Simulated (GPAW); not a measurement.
Runs of GPAW 26.7.0 on GePd. It takes space group Pm-3m (No. 221, cubic). The conventional cell has a = 3.172 Å, b = 3.172 Å, c = 3.172 Å, α = 90.00°, β = 90.00°, γ = 90.00°. Ge (site symmetry m-3m) has 8 Pd at 2.75 Å as nearest neighbours. Pd (site symmetry m-3m) is surrounded by 8 Ge at 2.75 Å. The cell was built by a generator and needn't be a form met in nature.

| level | U | gap on the mesh (eV) | pressure (GPa) |
| --- | --- | --- | --- |
| PBE+U | Pd d U = 4 eV | none | -0.4 |
| PBE+U | Pd d U = 6 eV | none | (a) |
| PBE+U | Pd d U = 8 eV | none | 0.3 |
| PBE+U | Pd d U = 3 eV | none | -0.3 |
| PBE | - | none | 0.3 |

Alike in all rows: task single point; potentials or basis GPAW PAW data sets (gpaw-data 1.2.1), pw; no spin polarisation; cell as given; k mesh 8 × 8 × 8; cutoff (eV) 600; smearing fermi-dirac 0.05 eV.

Problem. Estimate the missing entries.

Solution. (a) -0.2.

Caveats: U without spin polarisation on a metal has little footing (some runs); the U is typed as a test and isn't derived for this compound (some runs).

A k mesh can miss the band edges, and the runs leave out spin-orbit coupling on Ge, Pd.

A gap of «none» marks a metal or a gap under the smearing width.

Not every run made on this cell is shown here.

Wall time of the runs with 2 atoms in the input: PBE single point, 12 s; PBE+U single point (4 runs), 11 to 12 s each. They ran on one thread of Arm Neoverse V2. The times give a sense of scale, and aren't a controlled comparison. The hosts were shared, so the times are rough.
